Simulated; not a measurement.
An input:

```yaml
crystal:
  lattice:
    - [2.8638065136, 0.0, 0.0]
    - [-1.4319032568, 2.4801291923, 0.0]
    - [0.0, 0.0, 9.459877512]
  atoms:
    - { symbol: Pd, position: [0.0, 0.0, 1.0], spin: 0.438 }
    - { symbol: Pd, position: [0.0, 0.0, 0.5], spin: 0.438 }
    - { symbol: Pd, position: [0.3333333333, 0.6666666667, 0.25], spin: 0.453 }
    - { symbol: Pd, position: [0.6666666667, 0.3333333333, 0.75], spin: 0.453 }
hamiltonian:
  xc: r2scan
  pseudopotentials:
    kind: paw
    paw:
      Pd: "pseudopotentials/Pd.paw"
basis:
  ecutwfc: 500
  fft_grid_basis: typed
kpoints:
  mp_grid: { grid: [15, 15, 4], shift: [0, 0, 0] }
magnetization:
  spin_polarized: true
scf:
  occupations: { method: fermi_dirac, width: 0.05 }
  lower_state_search: "off"
output:
  stress: true
```

and its output:

```
Engine: dft, x86_64-unknown-linux-gnu
Pseudopotentials: kind: paw
Pseudopotential: Pd, paw, valence charge 18, recommended cutoff 500 eV (meta_gga) 
Functional definition: r2SCAN
  parameter k0 = 0.174
  parameter k1 = 0.065
  parameter a1 = 4.9479
  exchange = r2scan_x(k0 = k0, k1 = k1, a1 = a1)
  correlation = r2scan_c
Crystal: 4 atoms, lattice volume = 67.190 Å³
Basis set: ecut = 500 eV, 1679 PW (Γ), exchange–correlation on 96×96×288 points (64 copies of the dense FFT grid, shifted against one another)
Bands: 45, of which v1, the nominal top of the filled ones, is band 36 counted from 1 (35 counted from 0)
Symmetry: 24 space group operations
Space group: P63/mmc (ITA 194), of the structure as read, at distance tolerance 4.1e-5 Å
Magnetic group: BNS 194.263 (UNI 1493), of the structure as read, at distance tolerance 4.1e-5 Å
k-points: 81 of 900
Non-local potential: Pd, projectors of the file, l = 0: 2, l = 1: 2, l = 2: 2, l = 3: 1
PAW form: soft (Blöchl's): semilocal exchange-correlation on the pseudo side does not see the compensation charge
PAW frozen core: Pd, regenerated for the run's functional (the file was generated under x = pbe(κ = 0.804, μ = 0.2195149727645171), c = pbe(β = 0.06672455060314922))
PAW one-centre angular grid: Pd, 590 points (default); XC on 160 Gauss nodes
Initial density: superposition of atomic densities (chi_scale 0.1, normalization cell)
Starting moments: Σ|m| = 1.782 μB on 4 of 4 sites
Initial wavefunctions: pseudopotential atomic-orbital guess
Functional: x = r2scan, c = r2scan; τ floored in thin density (d = 2e-4 eV/Å³)
SCF iter   1: F=-27937.080482 eV  HF=-27945.168388 eV  |F-HF|=8.09e0  |Δ(HF+E_count)|=         —  Δρ=6.38e-2 (↑6.24e-2 ↓6.38e-2)  dr2=1.14e1  dr2_τ=6.87e-2  dr2_m=1.59e-2  M=1.709 μB ∫|m|=1.775 μB  β_m=1.00  ethr=3.10e-3  ⟨swp⟩=6.1  Hψ=26528  notcnv=0  defer=70
spin=Collinear: Kerker preconditioning applied to the charge; magnetization (m = ρ↑ − ρ↓) channel mixes plain (no charge-response kernel on spin).
SCF iter   2: F=-27941.093991 eV  HF=-27943.133106 eV  |F-HF|=2.04e0  |Δ(HF+E_count)|=    2.04e0  Δρ=3.66e-2 (↑3.29e-2 ↓3.66e-2)  dr2=3.58e0  dr2_τ=3.83e-2  dr2_m=3.49e-3  M=1.708 μB ∫|m|=1.870 μB  β_m=1.00  ethr=3.10e-3  ⟨swp⟩=2.1  Hψ=13178  notcnv=0  defer=375  κ⁻¹=1.0e0(r=1)
SCF iter   3: F=-27942.570416 eV  HF=-27942.445824 eV  |F-HF|=1.25e-1  |Δ(HF+E_count)|=   6.87e-1  Δρ=1.18e-2 (↑1.15e-2 ↓1.18e-2)  dr2=1.87e-1  dr2_τ=1.84e-2  dr2_m=6.56e-4  M=1.637 μB ∫|m|=1.845 μB  β_m=0.30  ethr=3.10e-3  ⟨swp⟩=2.0  Hψ=12017  notcnv=0  defer=377  κ⁻¹=1.6e-3(r=2)
SCF iter   4: F=-27942.572219 eV  HF=-27942.580953 eV  |F-HF|=8.73e-3  |Δ(HF+E_count)|=   1.35e-1  Δρ=4.43e-3 (↑4.05e-3 ↓4.43e-3)  dr2=3.00e-2  dr2_τ=9.82e-4  dr2_m=4.69e-4  M=1.627 μB ∫|m|=1.828 μB  β_m=0.30  ethr=2.60e-4  ⟨swp⟩=2.9  Hψ=14810  notcnv=0  defer=417  κ⁻¹=2.3e-4(r=3)
SCF iter   5: F=-27942.587299 eV  HF=-27942.581748 eV  |F-HF|=5.55e-3  |Δ(HF+E_count)|=   7.95e-4  Δρ=1.67e-3 (↑1.67e-3 ↓1.42e-3)  dr2=1.88e-3  dr2_τ=3.60e-4  dr2_m=2.20e-4  M=1.637 μB ∫|m|=1.840 μB  β_m=1.00  ethr=4.17e-5  ⟨swp⟩=2.0  Hψ=11800  notcnv=0  defer=417  κ⁻¹=3.3e-5(r=4)
SCF iter   6: F=-27942.588220 eV  HF=-27942.587343 eV  |F-HF|=8.76e-4  |Δ(HF+E_count)|=   5.60e-3  Δρ=6.83e-4 (↑3.48e-4 ↓6.83e-4)  dr2=4.40e-4  dr2_τ=1.82e-5  dr2_m=4.59e-5  M=1.639 μB ∫|m|=1.853 μB  β_m=1.00  ethr=2.61e-6  ⟨swp⟩=2.0  Hψ=13375  notcnv=0  defer=417  κ⁻¹=2.3e-6(r=5)
SCF iter   7: F=-27942.588407 eV  HF=-27942.587802 eV  |F-HF|=6.05e-4  |Δ(HF+E_count)|=   4.58e-4  Δρ=3.33e-4 (↑2.43e-4 ↓3.33e-4)  dr2=7.18e-5  dr2_τ=6.94e-6  dr2_m=6.91e-6  M=1.639 μB ∫|m|=1.858 μB  β_m=1.00  ethr=6.10e-7  ⟨swp⟩=2.2  Hψ=11571  notcnv=0  defer=417  κ⁻¹=7.8e-7(r=6)
SCF iter   8: F=-27942.588463 eV  HF=-27942.588148 eV  |F-HF|=3.15e-4  |Δ(HF+E_count)|=   3.46e-4  Δρ=9.14e-5 (↑8.41e-5 ↓9.14e-5)  dr2=5.97e-6  dr2_τ=6.29e-7  dr2_m=8.83e-7  M=1.639 μB ∫|m|=1.861 μB  β_m=1.20  ethr=9.97e-8  ⟨swp⟩=2.0  Hψ=12826  notcnv=0  defer=417
Mixer restart at iter 8: flushing history
spin-set hold released at iteration 8 (site moments contracting): the magnetisation degrees of freedom join the quasi-Newton model from the next iteration; the mixer history was flushed
SCF iter   9: F=-27942.588473 eV  HF=-27942.588302 eV  |F-HF|=1.71e-4  |Δ(HF+E_count)|=   1.54e-4  Δρ=6.20e-5 (↑6.20e-5 ↓6.03e-5)  dr2=4.02e-6  dr2_τ=1.25e-7  dr2_m=2.33e-7  M=1.639 μB ∫|m|=1.862 μB  β_m=1.20  ethr=8.29e-9  ⟨swp⟩=2.0  Hψ=12733  notcnv=0  defer=417  κ⁻¹=1.0e0(r=1)
SCF iter  10: F=-27942.588477 eV  HF=-27942.588384 eV  |F-HF|=9.26e-5  |Δ(HF+E_count)|=   8.27e-5  Δρ=4.84e-5 (↑4.77e-5 ↓4.84e-5)  dr2=3.02e-6  dr2_τ=5.41e-8  dr2_m=8.17e-8  M=1.639 μB ∫|m|=1.862 μB  β_m=1.20  ethr=5.59e-9  ⟨swp⟩=2.0  Hψ=12549  notcnv=0  defer=417  κ⁻¹=9.6e-2(r=2)
SCF iter  11: F=-27942.588481 eV  HF=-27942.588463 eV  |F-HF|=1.74e-5  |Δ(HF+E_count)|=   7.91e-5  Δρ=3.30e-5 (↑3.07e-5 ↓3.30e-5)  dr2=1.63e-6  dr2_τ=1.57e-8  dr2_m=2.60e-8  M=1.640 μB ∫|m|=1.863 μB  β_m=1.20  ethr=4.19e-9  ⟨swp⟩=2.0  Hψ=12776  notcnv=0  defer=417  κ⁻¹=2.0e-2(r=3)
SCF iter  12: F=-27942.588482 eV  HF=-27942.588480 eV  |F-HF|=1.86e-6  |Δ(HF+E_count)|=   1.68e-5  Δρ=1.58e-5 (↑1.58e-5 ↓1.58e-5)  dr2=2.81e-7  dr2_τ=7.40e-9  dr2_m=1.09e-8  M=1.640 μB ∫|m|=1.864 μB  β_m=1.20  ethr=2.27e-9  ⟨swp⟩=2.0  Hψ=12862  notcnv=0  defer=417  κ⁻¹=1.0e-2(r=4)
SCF iter  13: F=-27942.588482 eV  HF=-27942.588476 eV  |F-HF|=6.37e-6  |Δ(HF+E_count)|=   4.60e-6  Δρ=1.24e-5 (↑1.24e-5 ↓1.00e-5)  dr2=8.38e-8  dr2_τ=3.48e-9  dr2_m=5.68e-9  M=1.640 μB ∫|m|=1.864 μB  β_m=1.20  ethr=1.39e-10  ⟨swp⟩=4.0  Hψ=22616  notcnv=0  κ⁻¹=8.9e-3(r=5)
SCF iter  14: F=-27942.588482 eV  HF=-27942.588480 eV  |F-HF|=2.18e-6  |Δ(HF+E_count)|=   4.38e-6  Δρ=7.10e-6 (↑7.10e-6 ↓5.66e-6)  dr2=4.12e-8  dr2_τ=1.52e-9  dr2_m=2.74e-9  M=1.640 μB ∫|m|=1.864 μB  β_m=1.20  ethr=1.16e-10  ⟨swp⟩=3.5  Hψ=20168  notcnv=0  κ⁻¹=2.2e-3(r=6)
SCF iter  15: F=-27942.588482 eV  HF=-27942.588482 eV  |F-HF|=2.12e-7  |Δ(HF+E_count)|=   2.06e-6  Δρ=3.17e-6 (↑3.17e-6 ↓2.84e-6)  dr2=1.16e-8  dr2_τ=2.83e-10  dr2_m=4.21e-10  M=1.640 μB ∫|m|=1.864 μB  β_m=1.20  ethr=5.72e-11  ⟨swp⟩=3.4  Hψ=20063  notcnv=0  κ⁻¹=2.9e-4(r=7)
SCF iter  16: F=-27942.588482 eV  HF=-27942.588482 eV  |F-HF|=6.85e-8  |Δ(HF+E_count)|=   1.51e-7  Δρ=1.66e-6 (↑1.53e-6 ↓1.66e-6)  dr2=3.62e-9  dr2_τ=7.71e-11  dr2_m=1.27e-10  M=1.640 μB ∫|m|=1.864 μB  ethr=1.62e-11  ⟨swp⟩=3.0  Hψ=19491  notcnv=0
SCF 1 converged in 16 iterations: F = -27942.588482 eV  dr2 = 3.62e-9
this state was not tested for a lower state beside it, because the mixer in use, unlike msr1, does not test its closes by its own steps (another_mixer; see scf.mixing.algorithm and scf.lower_state_search)
SCF converged after 16 iterations
Magnetization: 1.6398 μB (36.8199 up, 35.1801 down)
Absolute magnetization: 1.8637 μB (∫|ρ↑−ρ↓|, with the PAW one-centre terms)
Spin contamination: 0.0138 ħ² per cell (⟨S²⟩ above its minimum at these occupations)
Per-site moments (μB) at R_I (Å): [(0.4274886354142806, 1.1813201868597747), (0.4274886354142806, 1.1813201868597747), (0.4433133860375453, 1.1813201868597747), (0.4433133860375452, 1.1813201868597747)]
Free energy (F): -27942.588482 eV
Harris-Foulkes:  -27942.588482 eV  (|F-HF|=6.85e-8)
Internal energy: -27942.538411 eV  (E = F + TS)
E sigma→0 (E₀):  -27942.563447 eV
Entropy (-TS):   -0.050072 eV (-12.518 meV/atom)
Fermi energy:    16.476123 eV
--- Per-component energies (eV) ---
  E_band       = -817.137517
  E_kinetic    = 2052.233161
  E_local      = -7739.214853  (includes V_loc(G=0)·N_el)
  E_nonlocal   = 872.689242
  E_hartree    = 3121.503768
  E_xc         = -636.209650
  E_vxc        = -922.307805  (∫ρ·V_xc dr)
  E_paw        = -15088.804828  (= ΣΔE_a)
  E_vpaw       = -1391.482240  (= ΣTr[D̂ρ^β])
  E_aug_tail   = 0.000421  (compensation charges beyond the density's cutoff)
  E_vtau       = 67.933260  (kinetic-family band-sum trace: ∫τ·v_τ [+ j·A + Jᵃ·Aᵃ] dr)
  E_ewald      = -10522.927324
  E_core_change = -1.808346  (= ΣΔE_core)
  E_smearing   = -0.050072  (= −TS)
  E_closure    = 0.000000  (closes the sum)
  Σ components = -27942.588482   (vs F -27942.588482, Δ=0.00e0)
--- Stress (GPa, compression-positive) ---
      -15.087846      -0.000000       0.000000
        0.000000     -15.087846       0.000000
        0.000000       0.000000     -14.982911
  P = ⅓ Tr σ = -15.0529 GPa (-150.529 kbar)
```

Launched by

```sh
dft run input.yaml --threads 1 --pin off --max-ram 3584MiB --backend cpu --events-out ev --progress --plain --runs-dir out
```

On 1 thread of Intel(R) Xeon(R) Platinum 8259CL CPU @ 2.50GHz (Skylake/Cascade Lake) (shared host) this took about 100 s of wall time and 100 s of CPU time.
